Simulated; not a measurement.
## ThP (CrB-type structure)

Level of theory: DFT, PBE, scalar-relativistic, no spin polarisation; plane waves to 420 eV with PAW datasets, Γ-centred 10×10×8 mesh, 0.05 eV Gaussian smearing; PAW files: the program's generated set soft_2.

```
Th P
1.0
     1.92157   -5.67930    0.00000
     1.92157    5.67930    0.00000
     0.00000    0.00000    4.41581
Th P
2 2
Direct
  0.87128 0.12872 0.25000
  0.12872 0.87128 0.75000
  0.61341 0.38659 0.25000
  0.38659 0.61341 0.75000
```

The start was a prototype's sites filled with these elements. The Crystallography Open Database lists the compound in space group Fm-3m (rock salt), so this is a trial structure.

The cell is relaxed to zero pressure at this level.

The cell has space group Cmcm (read at 0.01 Å). In it the stress is -0.11, -0.06, -0.15, 0.00, 0.00, 0.00 GPa and the largest force component 0.007 eV/Å. Each change below starts from this cell, without further relaxation. Stress is in GPa, positive in compression, in the order xx, yy, zz, yz, xz, xy; energies are counted from the cell above and are free energies with the smearing's entropy, which match forces and stress in a metal.

**Question.** What happens when atom 4 (P) is moved by 0.05 Å along x?

**Answer.** The energy changes by 6.4 meV per cell, and the force on it along the shift is -0.253 eV/Å (−F/u = 5.05 eV/Å²). Stress: -0.07, -0.13, -0.04, 0.00, 0.00, 0.14.
```tsv
atom	Fx (eV/Å)	Fy	Fz
Th1	0.296	-0.008	0.000
Th2	-0.010	0.006	0.000
P3	-0.033	0.002	0.000
P4	-0.253	0.000	0.000
```

**Question.** One atom was moved along a Cartesian axis, and these forces appeared. Which atom, and about how far?
```
atom  Fx (eV/Å)      Fy     Fz
 Th1     -0.016   0.001  0.000
 Th2      0.474   0.006  0.000
  P3     -0.397  -0.004  0.000
  P4     -0.061  -0.002  0.000
```

**Answer.** Atom 3 (P) is moved by 0.08 Å along x; the energy changes by 16.1 meV per cell.

**Question.** What stress follows from an engineering strain of 2 % in xx, atoms carried along?

**Answer.** -3.74, -0.50, -2.29, 0.00, 0.00, 0.00 GPa; the energy changes by 23.5 meV per cell.
```tsv
atom	Fx (eV/Å)	Fy	Fz
Th1	0.000	0.040	0.000
Th2	0.000	-0.040	0.000
P3	0.000	-0.004	0.000
P4	0.000	0.004	0.000
```
The change of the stress over the strain gives a clamped-atom stiffness of about 181 GPa for this component, a secant value that lies under the elastic constant in tension and over it in compression, by several per cent for each per cent of strain.
In a harmonic crystal the energy would rise by V(½Cε² − σ₀ε), with σ₀ the stress of the unstrained cell, = 23.2 meV, which matches.

**Question.** What stress follows from an engineering strain of 3 % in xx, atoms carried along?

**Answer.** -5.41, -0.72, -3.25, 0.00, 0.00, 0.00 GPa; the energy changes by 51.1 meV per cell.
```
atom  Fx (eV/Å)      Fy     Fz
 Th1      0.000   0.063  0.000
 Th2      0.000  -0.063  0.000
  P3      0.000  -0.009  0.000
  P4      0.000   0.009  0.000
```
The change of the stress over the strain gives a clamped-atom stiffness of about 177 GPa for this component, a secant value that lies under the elastic constant in tension and over it in compression, by several per cent for each per cent of strain.
In a harmonic crystal the energy would rise by V(½Cε² − σ₀ε), with σ₀ the stress of the unstrained cell, = 49.9 meV, which matches.

**Question.** All atoms and the cell are disturbed at random:
```xyz
4
Lattice="1.9512 -5.7722 0.0497 1.9339 5.7663 -0.0322 0.0201 -0.0319 4.3432" Properties=species:S:1:pos:R:3 pbc="T T T"
Th    1.9613   -4.2870    1.1763
Th    1.9189    4.2734    3.2076
P     1.9171   -1.3184    1.0779
P     2.0131    1.2566    3.2596
```
Give the energy change, the stress and the forces.

**Answer.** 45.3 meV per cell; stress -0.39, -1.85, 0.92, 0.37, -1.08, 0.59 GPa.
```tsv
atom	Fx (eV/Å)	Fy	Fz
Th1	0.342	0.135	-0.531
Th2	-0.007	-0.287	0.178
P3	-0.066	-0.091	0.004
P4	-0.270	0.243	0.349
```

**Question.** All atoms and the cell are disturbed at random:
```xyz
4
Lattice="1.9983 -5.7743 -0.0250 1.8863 5.7364 0.0185 -0.0075 0.0169 4.4504" Properties=species:S:1:pos:R:3 pbc="T T T"
Th    2.0115   -4.2970    1.1152
Th    1.8783    4.2603    3.3953
P     1.9590   -1.3248    1.0579
P     1.9056    1.3195    3.3193
```
Give the energy change, the stress and the forces.

**Answer.** 74.8 meV per cell; stress -2.76, -2.45, -3.27, -0.27, 0.32, 0.33 GPa.
```
atom  Fx (eV/Å)      Fy      Fz
 Th1     -0.302   0.123  -0.248
 Th2      0.157  -0.016  -0.611
  P3     -0.058  -0.076   0.591
  P4      0.204  -0.031   0.268
```

No spin–orbit coupling, a notable omission for heavy elements.

Time and hardware: 7 timed runs behind this (PBE single point; inputs of 4 atoms) took 15 to 87 s of wall time each (median 38 s), on 2 threads (processor not recorded). The program was a development build.
